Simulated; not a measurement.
Structure: In2AsN as one 4-atom ordering (P3m1) on the wurtzite lattice, at its r2SCAN minimum. Space group P3m1 (No. 156), trigonal; a = 3.886 Å, c = 6.572 Å in the conventional setting, 21.48 Å³ an atom. N has 4 In at 2.17–2.31 Å; As has 4 In at 2.54–2.65 Å; In has 1 N at 2.17 Å and 3 As at 2.54 Å; In has 3 N at 2.31 Å and 1 As at 2.65 Å.

```yaml
crystal:
  lattice:
    - [3.88573, 0.00000, 0.00000]
    - [-1.94286, 3.36514, 0.00000]
    - [0.00000, 0.00000, 6.57232]
  atoms:
    - { symbol: N, position: [0.66667, 0.33333, 0.00192] }
    - { symbol: As, position: [0.33333, 0.66667, 0.48987] }
    - { symbol: In, position: [0.66667, 0.33333, 0.67231] }
    - { symbol: In, position: [0.33333, 0.66667, 0.08590] }
```

The questions ask for values computed with an electronic-structure code on this geometry. (Calculated; non-magnetic; the phase may be known or hypothetical.)

Given (12×12×4 mesh): r2SCAN gives no gap: the lowest nominally empty band dips 0.40 eV below the top of the last filled one (its bottom at Γ–M (0.33 of the way from Γ), the top at Γ), so the cell is a metal or semimetal at this level.

(1) What does PBE give for the gap (12×12×4 mesh)?

(2) What does PBE+SOC give for the gap (12×12×4 mesh)?

(3) What do these levels agree on?

Results:

(1) With PBE the bands overlap by 0.44 eV (counted from 1, band 23 peaks at Γ and band 24 bottoms out at K–Γ (0.70 of the way from K)): no gap.

(2) With PBE+SOC the bands overlap by 0.36 eV (counted from 1, band 46 peaks at Γ and band 47 bottoms out at K–Γ (0.70 of the way from K)): no gap. Spin-orbit coupling itself accounts for +0.08 eV.

(3) No level opens a gap, but no hybrid is among them, and semilocal functionals can close a real gap.

Only the levels marked +SOC include spin-orbit coupling.

Time and hardware: 5 timed runs behind this (inputs of 4 atoms) took 24 s to 2.8 min of wall time each (median 1.9 min), on 2 threads of Arm Neoverse N1. Of these: PBE band structure, 24 s; r2SCAN single point, 40 s; PBE relaxation, 2.1 min; r2SCAN relaxation, 2.8 min. Launch command: `dft run input.yaml --threads 2 --pin off --max-ram 2211MiB --backend cpu --events-out ev --progress --plain --runs-dir out`. The times give a sense of scale, and aren't a controlled comparison. The hosts were shared, so the times are rough. The program was a development build.
